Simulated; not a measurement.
# Mn, diamond: geometry optimisation

These are results of an electronic-structure code, DFT, BLYP, plane waves (420 eV) with PAW, scalar-relativistic, not measurements. The PAW files were generated under PBE, with cores re-solved for the functional.

k-point mesh 11×11×11, Fermi-Dirac smearing 0.05 eV, starting moments 3.00, -3.00 μB. Cell and atoms relax.

Starting structure:

```
Mn
1.0
     0.00000    2.51257    2.51257
     2.51257    0.00000    2.51257
     2.51257    2.51257    0.00000
Mn
2
Cartesian
  0.6281 0.6281 0.6281
  4.3970 4.3970 4.3970
```

Question: The pressure at the start is 7.1 GPa. By how much does the volume change?

Answer: From 15.86 to 17.60 Å³ per atom, 10.9 %. The final cell has a = 5.202 Å.

Question: How much energy does the relaxation gain?

Answer: 34.0 meV per atom.

Question: Which magnetic state does it end in?

Answer: antiferromagnetic, largest moment 2.09 μB in the atomic sphere; moments 2.09, -2.09 μB.

Cost: the BLYP relaxation behind this (2 atoms in its input) took 37 s of wall time on 2 threads of Arm Neoverse V1. The host was shared with other jobs. The program was a development build.
